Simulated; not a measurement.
# ZrGeSe, relaxed

Aim: in ZrGeSe, a borrowed structure type, volume estimated, relax the atoms in a fixed cell, then read levels, charges and fields where it ends.

Method: DFT, PBE, no spin polarisation, plane waves, PAW.

## Step 1: Geometry

It takes space group P4/nmm (No. 129, tetragonal). Conventional cell: a = 3.585 Å, b = 3.585 Å, c = 8.254 Å, α = 90.00°, β = 90.00°, γ = 90.00°. Ge (site symmetry -4m2) is surrounded by 4 Ge at 2.54 Å and 4 Zr at 2.58 Å. Around Se (site symmetry 4mm) lie 4 Zr at 2.78 Å. Zr (site symmetry 4mm) has 4 Ge at 2.58 Å and 4 Se at 2.78 Å as nearest neighbours.

As a file:

```cif
data_structure
_symmetry_space_group_name_H-M 'P 1'
_symmetry_Int_Tables_number 1
_cell_length_a 3.5855
_cell_length_b 3.5855
_cell_length_c 8.2537
_cell_angle_alpha 90.000
_cell_angle_beta 90.000
_cell_angle_gamma 90.000
_cell_volume 106.11
loop_
_atom_site_label
_atom_site_type_symbol
_atom_site_fract_x
_atom_site_fract_y
_atom_site_fract_z
_atom_site_occupancy
Ge1 Ge 0.00000 0.00000 0.00000 1
Ge2 Ge 0.50000 0.50000 0.00000 1
Se1 Se 0.00000 0.50000 0.63600 1
Se2 Se 0.50000 0.00000 0.36400 1
Zr1 Zr 0.00000 0.50000 0.22500 1
Zr2 Zr 0.50000 0.00000 0.77500 1
```

The first density is read from a saved solution for the starting cell.

## Step 2: Relaxing

The input, input.yaml:

```yaml
crystal:
  lattice:
    - [3.585459, 0.0, 0.0]
    - [0.0, 3.585459, 0.0]
    - [0.0, 0.0, 8.253743]
  atoms:
    - { symbol: Ge, position: [0.0, 0.0, 0.0] }
    - { symbol: Ge, position: [0.5, 0.5, 0.0] }
    - { symbol: Se, position: [0.0, 0.5, 0.636] }
    - { symbol: Se, position: [0.5, 0.0, 0.364] }
    - { symbol: Zr, position: [0.0, 0.5, 0.225] }
    - { symbol: Zr, position: [0.5, 0.0, 0.775] }
  symmetry: { tolerance: 0.0003 }
kpoints:
  mp_grid: { grid: [9, 9, 4], shift: [0, 0, 0] }
magnetization:
  spin_polarized: false
scf:
  occupations: { method: gaussian, width: 0.2122 }
  lower_state_search: "off"
hamiltonian:
  pseudopotentials: { kind: paw }
  xc: pbe
basis:
  ecutwfc: 420
  fft_grid_basis: typed
relax:
  max_steps: 40
  f_tol: 0.03
output:
  forces: true
  stress: true
  eigenvalues: true
  bader: true
  populations: true
  elf: true
  write_potential: true
  volumetric_format: npy
  dos:
    e_range: [-12, 8]
    de: 0.05
    projected: { site_lists: { Ge: [Ge], Se: [Se], Zr: [Zr] } }
checkpoint:
  read: saved_state
```

Run with:

```console
> dft run input.yaml --threads 2 --pin off --max-ram 3584MiB --backend cpu --events-out ev --progress --plain --runs-dir out
```

The program printed, cut to the lines that bear on the results:

```text
Warning: output.stress: scf.convergence.dr2_threshold = 1e-7 eV (the SCF's general default) is looser than the 6e-10 eV advised for a printed stress (1e-10 eV for each atom of the cell: 6). What an SCF threshold leaves in a stress goes as its square root, and in the free energy as the [...]
Warning: checkpoint.read: basis.xc_grid differs: saved 1, current 2 (points along each axis for each point of the dense box; where the key is left out runs that use forces, runs that use the stress, dielectric runs by a finite field, finite-displacement phonons, runs of [...]
Warning: RAYON_NUM_THREADS=2 ignored (pool sized by the plan → 2); use --threads N
[...]
Pseudopotentials: kind: paw
Pseudopotential: Ge, paw, valence charge 14, recommended cutoff 420 eV (normal), Ge.paw
Pseudopotential: Se, paw, valence charge 16, recommended cutoff 420 eV (normal), Se.paw
Pseudopotential: Zr, paw, valence charge 12, recommended cutoff 420 eV (normal), Zr.paw
Functional definition: PBE
[...]
Crystal: 6 atoms, lattice volume = 106.106 Å³
Basis set: ecut = 420 eV, 2087 PW (Γ), exchange–correlation on 48×48×120 points (8 copies of the dense FFT grid, shifted against one another)
Bands: 51, of which v1, the nominal top of the filled ones, is band 42 counted from 1 (41 counted from 0)
Symmetry: 16 space group operations
Space group: P4/nmm (ITA 129), of the structure as read, at distance tolerance 1.4e-3 Å
k-points: 45 of 324
[...]
SCF iter   1: F=—  HF=-27899.926517 eV  |F-HF|=—  |Δ(HF+E_count)|=         —  Δρ=1.86e-3  dr2=8.83e-3  ethr=9.82e-6  ⟨swp⟩=2.0  Hψ=11864  notcnv=0
[...]
relax step   1: F+E_penalty+E_count = -27899.92655386 eV  Δ(F+E_penalty+E_count) = +0.000e0 eV  max|allowed force component| = 6.186e0 eV/Å  Δτ_max = 0.0000 Å  (7 SCF iters, accepted)
[...]
relax step   2: F+E_penalty+E_count = -27901.41008405 eV  Δ(F+E_penalty+E_count) = -1.484e0 eV  max|allowed force component| = 1.536e0 eV/Å  Δτ_max = 0.1950 Å  (8 SCF iters, dr2 threshold 1.00e-4 eV, accepted)
[...]
SCF iter   7: F=-27901.671254 eV  HF=-27901.671264 eV  |F-HF|=1.07e-5  |Δ(HF+E_count)|=   9.56e-6  Δρ=5.99e-5  dr2=1.17e-5  ethr=4.43e-8  ⟨swp⟩=10.0  Hψ=19663  notcnv=0
```

## Step 3: More of the same log

Output, continued, cut to the lines that bear on the results:

```text
[...]
relax step   3: F+E_penalty+E_count = -27901.67125369 eV  Δ(F+E_penalty+E_count) = -2.612e-1 eV  max|allowed force component| = 5.344e-1 eV/Å  Δτ_max = 0.1937 Å  (7 SCF iters, dr2 threshold 1.00e-4 eV, accepted)
[...]
relax step   4: F+E_penalty+E_count = -27901.69904437 eV  Δ(F+E_penalty+E_count) = -2.779e-2 eV  max|allowed force component| = 6.525e-2 eV/Å  Δτ_max = 0.0520 Å  (6 SCF iters, dr2 threshold 1.78e-5 eV, accepted)
[...]
relax step   5: F+E_penalty+E_count = -27901.69933802 eV  Δ(F+E_penalty+E_count) = -2.937e-4 eV  max|allowed force component| = 2.477e-3 eV/Å  Δτ_max = 0.0044 Å  (6 SCF iters, accepted)
SCF converged after 6 iterations
Free energy (F): -27901.699338 eV
[...]
E sigma→0 (E₀):  -27901.687643 eV
Entropy (-TS):   -0.023389 eV (-3.898 meV/atom)
Fermi energy:    15.373391 eV
[...]
--- Forces (eV/Å), atoms counted from 1 ---
[...]
    - { symbol: Ge, position: [0.5, 0.5, 1.751451307179469e-20] }
    - { symbol: Se, position: [4.378333491968915e-35, 0.5, 0.618182235293033] }
    - { symbol: Se, position: [0.5, 3.3571886200400636e-36, 0.3818177647069671] }
    - { symbol: Zr, position: [1.0211448719288525e-35, 0.5, 0.262340237237432] }
    - { symbol: Zr, position: [0.5, -1.175016017014022e-35, 0.7376597627625681] }
--- Löwdin populations: 6 sites ---
  site symbol       q [e]
     0     Ge     14.1278
     1     Ge     14.1278
     2     Se     16.1642
     3     Se     16.1642
     4     Zr     11.6002
     5     Zr     11.6002
  spilling = 0.002567 (of n_electrons = 84.000000)
--- Bader charges: 6 sites ---
  site symbol  charge [e]  shift [e]
     0     Ge     -0.5510     0.0000
     1     Ge     -0.5511     0.0000
     2     Se     -1.0139     0.0005
     3     Se     -1.0139     0.0005
     4     Zr      1.5650     0.0005
     5     Zr      1.5650     0.0005
  estimated error of the sums over rays = 5.2e-4 e
```

Run time: 76 s. Hardware: 2 threads of an Arm CPU, shared host; peak memory 0.55 GiB.

Relaxation path:

```csv
step,energy from step 1 (eV/cell),largest force component (eV/Å)
1,0.0000,6.1855
2,-1.4835,1.5363
3,-1.7447,0.5344
4,-1.7725,0.0652
5,-1.7728,0.0025
```

Step 1 is the start.

The largest move, 0.31 Å, is shared by several atoms, Zr6 among them.

## Step 4: Density of states

Counts of states in windows (eV from the Fermi level; tetrahedra), total and projected:

```csv
from,to,total,Ge s,Ge p,Se p,Zr d
-8.0,-7.0,0.43,0.22,0.13,0.01,0.07
-7.0,-6.0,2.93,0.17,0.30,1.73,0.49
-6.0,-5.0,1.99,0.12,0.39,1.00,0.32
-5.0,-4.0,3.14,0.11,0.52,1.61,0.67
-4.0,-3.0,4.95,0.07,0.85,2.62,1.22
-3.0,-2.0,3.84,0.07,1.41,0.86,1.37
-2.0,-1.0,2.64,0.05,0.79,0.62,1.08
-1.0,0.0,1.02,0.04,0.25,0.17,0.52
0.0,1.0,1.86,0.08,0.17,0.18,1.29
1.0,2.0,4.34,0.21,0.37,0.33,3.01
2.0,3.0,5.98,0.37,0.59,0.50,3.94
```

## Step 5: How the electrons are shared

By element, from the tables in the log (a charge is positive for electrons lost): Löwdin charges also hold the electrons that the projection spills.

```csv
element,atoms,Bader charge (e),Bader volume (Å³),Löwdin charge (e)
Ge,2,-0.55,17.6,-0.13
Se,2,-1.01,22.0,-0.16
Zr,2,+1.56,13.4,+0.40
```

Löwdin charges rest on a small set of atomic orbitals that misses 0.3 % of the electrons, so they need not add up to the cell's charge and can differ from Bader's even in sign.

## Step 6: Real-space fields

Maps in the plane spanned by b and c at height 0.000 along a (axes of the input's cell), one cell: b runs left to right (11 points from zero), c bottom to top (25 points), 90° apart. Inside the augmentation spheres the fields are the smooth ones.

Valence density. Ten steps from '0' (0.06 e/Å³) to '9' (56.90 e/Å³), finer at the low end (step k begins (100^(k/10) - 1)/99 of the way up):
```
75200000025
22100000012
11000000001
00000000000
00000000000
00000000000
00001111000
00012442100
00114884110
00015885100
00013553100
00001221000
00000110000
00000000000
00000000000
00001221000
00013443100
00024444200
00024444200
00013443100
00001221000
11000000001
22100000012
75210000125
97210000127
```

ELF. Ten even steps from '0' (0.03) to '9' (0.85):
```
00332112330
34441001444
66531001356
87520000257
54211221124
22346666432
23688888863
24898668984
14896116984
13796116973
01688778861
00379999730
00148998410
00012442100
10000110000
11015885101
21059999501
21179229711
21179339711
53159999513
87424664247
66741001476
34563113654
00344224430
80243113420
```

Atoms within 0.2 Å of the plane, in fractions of b and c: Ge at (1.00, 0.00), Se at (0.50, 0.62), Zr at (0.50, 0.26).

At the density minimum on some short contacts:

```csv
contact,length (Å),minimum at (fraction),density (e/Å³),ELF
Se3–Zr6,2.720,0.53,0.340,0.28
Se3–Se4,3.199,0.50,0.161,0.16
```

## Step 7: What came out

| quantity | value |
| --- | --- |
| moves | 4 |
| energy gained | 295.5 meV/atom |
| largest move | 0.31 Å (Zr) |
| space group (0.01 Å), before / after | P4/nmm / P4/nmm |
| pressure left in the fixed cell | 12.6 GPa |
| character | metal |
| density of states, mean within 0.25 eV of the Fermi level | 0.52 per eV per cell |
| Bader charges | Ge -0.55, Se -1.01, Zr +1.56 e |

What this shows: In the fixed cell the largest move of an atom is 0.31 Å; the energy fell by 295.5 meV per atom. The fixed cell still holds a mean pressure of 12.6 GPa, so it would expand if let free. With 16 symmetry operations imposed, the end may be a saddle point towards distortions that break them. The cell is metallic; within 0.25 eV of the Fermi level the density of states averages 0.52 per eV per cell, mostly Zr d (68 %), but it varies sharply: 0.26 at the Fermi level itself, on this mesh. By Bader's partition Zr gives up most (+1.56 e) and Se takes most (-1.01 e).

Limits of this run: wide smearing; the SCF threshold is loose for a stress.
